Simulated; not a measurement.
Computed with DFT PBE, scalar-relativistic, plane waves, PAW. Settings: cutoff 420 eV, Γ-centred meshes spaced at most about 0.3 Å⁻¹, and about 0.25 Å⁻¹ or finer for metals (2π included), Gaussian smearing. No spin polarisation in the final relaxations.

These are static total energies at zero pressure.

Compare these two cells of Ge4As, each relaxed at this level.

A.

Space group I4/mmm (No. 139). a = 5.192 Å, b = 5.192 Å, c = 7.975 Å, α = 90.00°, β = 90.00°, γ = 90.00°
| atom | site | symmetry | x | y | z |
| --- | --- | --- | --- | --- | --- |
| Ge | 4c | mmm. | 0.0000 | 0.5000 | 0.0000 |
| Ge | 4e | 4mm | 0.0000 | 0.0000 | 0.3317 |
| As | 2a | 4/mmm | 0.0000 | 0.0000 | 0.0000 |

B.

Space group I4/mmm (No. 139). a = 7.489 Å, b = 7.489 Å, c = 3.572 Å, α = 90.00°, β = 90.00°, γ = 90.00°
```csv
atom,site,symmetry,x,y,z
Ge,8j,m2m.,0.2148,0.5000,0.0000
As,2a,4/mmm,0.0000,0.0000,0.0000
```

Question: Which form is favoured at zero pressure, and by what margin per atom?

Answer: B is lower, by 86 meV/atom. A has space group I4/mmm (No. 139), 21.5 Å³/atom and no gap on its mesh; B has space group I4/mmm (No. 139), 20.0 Å³/atom and no gap. Counting Ge atoms around As (those within 1.25 times the shortest such distance or 1.15 times the sum of covalent radii), A has As 6 and B has As 8. The denser one is the lower, and pressure would at first widen the difference. Even the lower one lies +0.30 eV/atom against the reference forms of the elements (uncorrected), so neither is stable at this level. In A, Ge on a site of symmetry mmm is surrounded by 2 As at 2.60 Å and 4 Ge at 2.92 Å; Ge on a site of symmetry 4mm has 1 As at 2.65 Å, 1 Ge at 2.68 Å and 4 Ge at 2.92 Å; As has 6 Ge at 2.60–2.65 Å. In B, around Ge lie 2 As at 2.78 Å, 6 Ge at 2.89–3.02 Å, 1 Ge at 3.22 Å and 2 Ge at 3.57 Å; around As lie 8 Ge at 2.78 Å. Both come from invented guesses.

A magnetic state wasn't ruled out in cells without spin, among them I4/mmm at 21.5 Å³/atom, I4/mmm at 20.0 Å³/atom. Cells relaxed within their symmetry can be saddle points.

B is favoured by 86 meV/atom, even though its Ge–As contacts are longer, 2.78 Å against 2.60–2.65 Å in A. B spreads the bonding around As over more neighbours, and the gain from many weaker, delocalised contacts probably outweighs the loss of A's shorter ones. In both cells, however, these contacts are stretched beyond a normal Ge–As single bond, which points to electron-poor multicentre bonding rather than localised pairs.

That also explains the cost of +0.30 eV/atom for B relative to the elements. Germanium gains most from four directional sp³ bonds, and arsenic from three bonds and a lone pair, and neither framework allows this. The missing gap follows from the electron count: each primitive cell holds one Ge4As unit with an odd number of valence electrons, so without spin polarisation a band must stay partly filled. The ordering therefore ranks two metallic packings, and a diamond-derived network with arsenic on germanium sites, not among the cells compared, would probably lie lower than both.

Time and hardware: of two of the runs behind this (PBE cell relaxation; inputs of 5 atoms), the shorter took 2.9 min of wall time and the longer 11 min, on one thread of Intel Xeon Platinum 8259CL (Skylake/Cascade Lake). Launch command: `dft run input.yaml --threads 1 --pin off --max-ram 2560MiB --backend cpu --events-out ev --progress --plain --runs-dir out`. The hosts were shared with other jobs. The program was a development build.
